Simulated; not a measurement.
# RbSnI₃ (cubic perovskite) under strain

RbSnI₃ built on the cubic perovskite prototype, relaxed with r2SCAN. The symmetry is Pm-3m (No. 221, cubic); conventional cell a = 6.224 Å, 48.22 Å³ an atom. Rb has 12 I at 4.40 Å; Sn has 6 I at 3.11 Å; I has 2 Sn at 3.11 Å and 4 Rb at 4.40 Å.

The axes x, y and z are those of this cell:
```yaml
crystal:
  lattice:
    - [6.22413, 0.00000, 0.00000]
    - [0.00000, 6.22413, 0.00000]
    - [0.00000, 0.00000, 6.22413]
  atoms:
    - { symbol: Rb, position: [0.00000, 0.00000, 0.00000] }
    - { symbol: Sn, position: [0.50000, 0.50000, 0.50000] }
    - { symbol: I, position: [0.50000, 0.50000, 0.00000] }
    - { symbol: I, position: [0.50000, 0.00000, 0.50000] }
    - { symbol: I, position: [0.00000, 0.50000, 0.50000] }
```

Unstrained: With PBE the gap is 0.347 eV and direct, at R. The r2SCAN gap is direct at R: 0.465 eV. The HSE06 gap is direct at R: 0.811 eV. Meshes: PBE 4×4×4, r2SCAN 4×4×4, HSE06 2×2×2. Strains are changes of length per length. After each strain the atoms were relaxed again with r2SCAN within the symmetry that the strain leaves, so tilts or polar shifts that break it weren't tested; points keep the names that they have in the unstrained zone. The calculation is spin-unpolarised, and the structure need not be a phase that has been made.

Changes of the least gap in eV (an overlap counts as a negative gap):
```tsv
strain	volume change (%)	space group	PBE	r2SCAN	HSE06	energy rise, r2SCAN (meV/atom)
isotropic -2.5 % on every length	-7.3	Pm-3m	-0.347	-0.385	-0.372	16.2
isotropic +5.0 % on every length	+15.8	Pm-3m	+0.550	+0.593	+0.570	48.7
epitaxial -2.0 % in the xy plane, free normal strain +0.50 %	-3.5	P4/mmm	-0.283	-0.305	-0.301	6.0
uniaxial -1.5 % along x	-1.5	P4/mmm	-0.105	-0.112	-0.111	1.5
```

Isotropic -2.5 % on every length. PBE: gap 0.35 before, 0 after (eV); it has closed. HSE06: the gap goes from 0.811 to 0.439 eV (-0.372 eV). Stress change with r2SCAN, compression positive: xx +1.54, yy +1.54, zz +1.54 GPa. For HSE06, dE_g/d ln V = 4.9 eV over this step.

Isotropic +5.0 % on every length. HSE06: the gap goes from 0.811 to 1.381 eV (+0.570 eV). Stress change with r2SCAN, compression positive: xx -1.80, yy -1.80, zz -1.80 GPa. For HSE06, dE_g/d ln V = 3.9 eV over this step.

Epitaxial -2.0 % in the xy plane, free normal strain +0.50 %. HSE06: the gap goes from 0.811 to 0.510 eV (-0.301 eV). Stress change with r2SCAN, compression positive: xx +1.04, yy +1.04, zz 0.00 GPa.

Uniaxial -1.5 % along x, other directions held. HSE06: the gap goes from 0.811 to 0.700 eV (-0.111 eV). Stress change with r2SCAN, compression positive: xx +0.69, yy +0.08, zz +0.08 GPa.

No spin-orbit coupling is included; it can move band edges with weight on the heavy atoms by tenths of an eV.

The meshes of the hybrids are coarse, so their gaps aren't converged to the digits shown.

Wall times with 5 atoms in the input: PBE single point (5 runs), 12 to 18 s each; r2SCAN single point (5 runs), 21 to 33 s each; HSE06 single point (5 runs), 2.7 to 3.6 min each. They ran on 2 threads (processor not recorded). Launch command: `dft run input.yaml --threads 2 --pin off --max-ram 2211MiB --backend cpu --events-out ev --progress --plain --runs-dir out`. This isn't a like-for-like benchmark. The program was a development build.
